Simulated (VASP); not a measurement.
A run of VASP 6.6.1:

INCAR

```
PREC     = Accurate       # precision mode
ENCUT    = 520            # plane-wave cutoff, eV
EDIFF    = 1E-6           # SCF threshold, eV
ISMEAR   = 1              # smearing method
SIGMA    = 0.15           # smearing width, eV
LREAL    = F              # projectors in reciprocal space
LASPH    = T              # aspherical terms in the spheres
NELM     = 100            # most SCF steps
ALGO     = Normal         # electronic algorithm
ISIF     = 2              # what is computed and relaxed
LWAVE    = F              # write WAVECAR
LCHARG   = F              # write CHGCAR
GGA      = PE             # functional
NBANDS   = 30             # bands
```

File KPOINTS:

```
Automatic mesh
0
Gamma
  3 4 4
```

File POSCAR:

```
NbIr
1.0
    4.5435270000     -0.5176160000      0.3568560000
    0.2043760000      3.7876490000      0.2473600000
   -0.6534480000      0.5980310000      3.8238680000
Ir Nb
2 2
Direct
    0.5028305621      0.2563712463      0.8771047812
    0.3506644259      0.8640125477      0.4251305620
    0.0511380008      0.6169578963      0.9447351196
    0.8825433982      0.1590207653      0.4480582794
```

Potentials or basis: VASP PAW PBE potentials, release 64 (Ir, Nb_sv).

The run is started by

```console
$ cat potpaw_PBE.64/Ir/POTCAR potpaw_PBE.64/Nb_sv/POTCAR > POTCAR
$ mpirun -np 1 vasp_std > vasp.out
```

Hardware: 1 thread of Intel(R) Xeon(R) Platinum 8259CL CPU @ 2.50GHz (Skylake/Cascade Lake), on a shared host.

Question: Estimate the wall time of this run.

Answer: It took 48 s on 1 thread of Intel(R) Xeon(R) Platinum 8259CL CPU @ 2.50GHz (Skylake/Cascade Lake) (shared host), peak memory 0.2 GiB. Counts: scf iterations 15, k points 26.
